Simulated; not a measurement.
This is a relaxation of cell and atoms with a PAW code on ZnGeAs2, ordered on the wurtzite lattice (P1) with 8 atoms a cell; the level of theory is PBEsol. It starts from a supercell of the PBEsol minimum, slightly strained and with each coordinate displaced at random by about 0.1 Å.

```yaml
crystal:
  lattice:
    - [4.011832207, -0.0032138061, -0.0331000192]
    - [-0.0055147639, 6.8173776814, -0.0351528567]
    - [-0.0539615897, -0.0333971851, 6.5485638463]
  atoms:
    - { symbol: Zn, position: [0.0174353768, 0.0495147981, -0.0322570598] }
    - { symbol: Ge, position: [0.5199056126, 0.60866974, 0.0119108343] }
    - { symbol: Zn, position: [0.4974583164, 0.9329500113, 0.468066465] }
    - { symbol: Ge, position: [-0.0104219396, 0.3935188746, 0.5263849445] }
    - { symbol: As, position: [0.0133353034, 0.0981409611, 0.6051736331] }
    - { symbol: As, position: [0.5363727826, 0.5815560935, 0.6309702227] }
    - { symbol: As, position: [0.5044451723, 0.925368799, 0.1246992445] }
    - { symbol: As, position: [-0.006604946, 0.3930721928, 0.1327697183] }
kpoints:
  mp_grid: { grid: [4, 4, 4] }
hamiltonian:
  xc: pbesol
scf:
  occupations: { method: fermi_dirac, width: 0.05 }
relax:
  f_tol: 0.01
  cell: {}
  max_steps: 120
```

The trajectory has 6 recorded frames, each with positions in Å and forces in eV/Å. Some frames, the last among them, repeat a geometry solved again on a basis re-selected at its cell; pressure is positive in compression.

Step 1: energy 0.0 meV/atom from step 1, largest force component 5.064 eV/Å, pressure +3.45 GPa
```xyz
8
Lattice="4.0118 -0.0032 -0.0331 -0.0055 6.8174 -0.0352 -0.0540 -0.0334 6.5486" Properties=species:S:1:pos:R:3:forces:R:3 pbc="T T T"
Zn    0.0714    0.3386   -0.2136   -0.5115    0.4295    0.1497
Ge    2.0818    4.1475    0.0394   -0.2773   -2.1469    0.1172
Zn    1.9653    6.3430    3.0159    0.2286   -0.1823    1.5187
Ge   -0.0724    2.6652    3.4336    1.0156    4.1543   -1.8220
As    0.0203    0.6488    3.9591   -0.0866   -5.0637    1.2746
As    2.1146    3.9419    4.0938   -1.2434    1.1569    0.0351
As    2.0119    6.3028    0.7674    0.5255    0.9061   -1.1451
As   -0.0358    2.6753    0.8559    0.3490    0.7460   -0.1282
```

Step 2: energy -127.5 meV/atom from step 1, largest force component 0.806 eV/Å, pressure +1.15 GPa
```xyz
8
Lattice="4.0338 0.0181 0.0116 0.0302 6.7978 -0.0463 0.0182 -0.0444 6.5112" Properties=species:S:1:pos:R:3:forces:R:3 pbc="T T T"
Zn    0.0605    0.4022   -0.1419   -0.2174    0.2558    0.1842
Ge    2.0761    3.9523    0.0772    0.3185    0.3500   -0.2774
Zn    2.0631    6.2937    3.0415    0.1401    0.2558    0.5244
Ge    0.0134    2.7653    3.3436    0.5309    0.4403   -0.1972
As    0.0368    0.5214    3.9814   -0.1652   -0.5672    0.1070
As    2.0998    4.0555    4.0632   -0.4808   -0.1900    0.1341
As    2.0778    6.2297    0.7163    0.2395    0.2615   -0.4332
As    0.0954    2.7823    0.8263   -0.3656   -0.8062   -0.0418
```

Step 3: energy -143.1 meV/atom from step 1, largest force component 0.065 eV/Å, pressure +0.21 GPa
```xyz
8
Lattice="4.0368 0.0002 0.0009 0.0002 6.8944 -0.0029 0.0006 -0.0032 6.4733" Properties=species:S:1:pos:R:3:forces:R:3 pbc="T T T"
Zn    0.0429    0.4662   -0.0934   -0.0048    0.0025    0.0292
Ge    2.0579    4.0613    0.0625    0.0075    0.0242    0.0314
Zn    2.0453    6.3980    3.1360    0.0028   -0.0054    0.0650
Ge    0.0364    2.8003    3.3005    0.0028   -0.0197    0.0274
As    0.0273    0.5101    3.9908    0.0082    0.0220   -0.0363
As    2.0553    4.0739    4.0265   -0.0028    0.0285   -0.0345
As    2.0604    6.3526    0.7511   -0.0012   -0.0317   -0.0526
As    0.0409    2.7889    0.7905   -0.0125   -0.0199   -0.0296
```

Step 4: energy -143.5 meV/atom from step 1, largest force component 0.023 eV/Å, pressure 0.00 GPa
```xyz
8
Lattice="4.0570 0.0005 0.0001 0.0008 6.8482 -0.0004 -0.0007 -0.0004 6.5016" Properties=species:S:1:pos:R:3:forces:R:3 pbc="T T T"
Zn    0.0385    0.4507   -0.0918   -0.0022    0.0188    0.0077
Ge    2.0658    4.0346    0.0596    0.0001   -0.0058    0.0042
Zn    2.0630    6.3683    3.1587    0.0023   -0.0198    0.0080
Ge    0.0364    2.7840    3.3104    0.0001    0.0064    0.0041
As    0.0340    0.5010    4.0131    0.0001    0.0053   -0.0226
As    2.0649    4.0482    4.0409   -0.0006    0.0191    0.0103
As    2.0674    6.3177    0.7619    0.0002   -0.0052   -0.0228
As    0.0372    2.7705    0.7900   -0.0001   -0.0188    0.0112
```

Step 5: energy -143.6 meV/atom from step 1, largest force component 0.005 eV/Å, pressure 0.00 GPa
```xyz
8
Lattice="4.0550 0.0002 0.0002 0.0002 6.8569 -0.0001 -0.0006 -0.0002 6.4962" Properties=species:S:1:pos:R:3:forces:R:3 pbc="T T T"
Zn    0.0375    0.4548   -0.0932   -0.0005   -0.0043   -0.0018
Ge    2.0641    4.0359    0.0631    0.0001    0.0018   -0.0020
Zn    2.0626    6.3726    3.1548    0.0008    0.0044   -0.0017
Ge    0.0364    2.7914    3.3111   -0.0003   -0.0019   -0.0022
As    0.0350    0.5060    4.0050    0.0007   -0.0007   -0.0014
As    2.0638    4.0562    4.0406   -0.0005    0.0017    0.0051
As    2.0651    6.3214    0.7569   -0.0007    0.0005   -0.0010
As    0.0365    2.7711    0.7925    0.0005   -0.0015    0.0051
```

Step 6: energy -143.6 meV/atom from step 1, largest force component 0.005 eV/Å, pressure 0.00 GPa
```xyz
8
Lattice="4.0550 0.0002 0.0002 0.0002 6.8569 -0.0001 -0.0006 -0.0002 6.4962" Properties=species:S:1:pos:R:3:forces:R:3 pbc="T T T"
Zn    0.0375    0.4548   -0.0932   -0.0005   -0.0043   -0.0018
Ge    2.0641    4.0359    0.0631    0.0001    0.0018   -0.0020
Zn    2.0626    6.3726    3.1548    0.0008    0.0045   -0.0017
Ge    0.0364    2.7914    3.3111   -0.0003   -0.0019   -0.0022
As    0.0350    0.5060    4.0050    0.0006   -0.0008   -0.0014
As    2.0638    4.0562    4.0406   -0.0005    0.0017    0.0051
As    2.0651    6.3214    0.7569   -0.0008    0.0005   -0.0011
As    0.0365    2.7711    0.7925    0.0005   -0.0016    0.0051
```

In 5 steps the volume changed by +0.9 %; between the first SCF and the last, each on a basis chosen for its cell, the energy fell by 144 meV an atom. Final cell: space group Pmn2_1 (No. 31), orthorhombic; a = 4.055 Å, b = 6.857 Å, c = 6.496 Å in the conventional setting, 22.58 Å³ an atom. Zn is surrounded by 4 As at 2.40–2.48 Å; Ge is surrounded by 4 As at 2.39–2.52 Å; As is surrounded by 1 Ge at 2.39 Å and 3 Zn at 2.40–2.41 Å; As is surrounded by 1 Zn at 2.48 Å and 3 Ge at 2.50–2.52 Å.

Command: `dft run input.yaml --threads 4 --pin off --max-ram 4608MiB --backend cpu --events-out ev --progress --plain --runs-dir out`. Wall time 56 s on 4 threads of Arm Neoverse V2, with other jobs on the host; peak host memory 0.75 GiB.

Values at 0 K without nuclear motion; spin polarisation is off, and the phase may be a hypothetical one.
